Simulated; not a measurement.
Computed with an electronic-structure code, DFT PBE, scalar-relativistic, plane waves, PAW, and for the lanthanide a 4f-in-core norm-conserving potential. The final run on the 6-atom cell used 690 eV, a Γ-centred 8×8×4 mesh, 0.02 eV smearing and no spin polarisation.

Formation energies are uncorrected and count from the elements' standard states at the same level.

Problem. Find a candidate tetragonal semiconductor that holds Sm and 2 more elements, with a gap near 2.1 eV, a formation energy near −3.20 eV/atom and a density near 4.98 g/cm³, in a cell of 6 atoms. Its symmetry should be P4/mmm (No. 123).

Solution. KSmF4, space group P4/mmm (No. 123). Around K lie 2 F at 2.63 Å, 8 F at 2.87 Å and 4 K at 3.45 Å; Sm is surrounded by 2 F at 2.20 Å and 8 F at 2.67 Å; F on its first site has 1 Sm at 2.20 Å, 4 F at 2.68 Å and 4 K at 2.87 Å; F on its second site has 1 F at 2.17 Å, 1 K at 2.63 Å, 4 Sm at 2.67 Å and 4 F at 2.68 Å.

```
CELL_PARAMETERS angstrom
3.45215 0.00000 0.00000
0.00000 3.45215 0.00000
0.00000 0.00000 7.43010
ATOMIC_POSITIONS crystal
K 0.50000 0.50000 0.50000
Sm 0.00000 0.00000 0.00000
F 0.00000 0.00000 0.70439
F 0.50000 0.50000 0.14607
F 0.50000 0.50000 0.85393
F 0.00000 0.00000 0.29561
```

The volume per atom is 14.76 Å³. The density is 4.98 g/cm³. The formation energy is −3.196 eV/atom. The gap on the 8×8×4 mesh of the 6-atom cell is 2.15 eV.

The cell was found from a structure generator's guess, not taken from experiment. The answer needn't be unique; the calculation gave this one.

Kohn–Sham gaps at this level usually fall short of measured ones. A structure relaxed within its symmetry needn't be a true minimum.

The lanthanide is trivalent by construction, without f bands, f moments or other valences. The reference runs of the other elements, and any phases without the lanthanide, used 420 eV, which shifts energies against them by under 10 meV/atom. The lanthanide's reference is the lowest of its hcp, dhcp and fcc cells.

Wall-clock times with 6 atoms in the input, where recorded: PBE single point, 8.2 s; PBE cell relaxation (3 runs), 23 to 66 s each. They ran on one thread of Arm Neoverse V1. Launch command: `dft run input.yaml --threads 1 --pin off --max-ram 2560MiB --backend cpu --events-out ev --progress --plain --runs-dir out`. Each time covers all that its run computed. The hosts were shared with other jobs. The program was a development build.
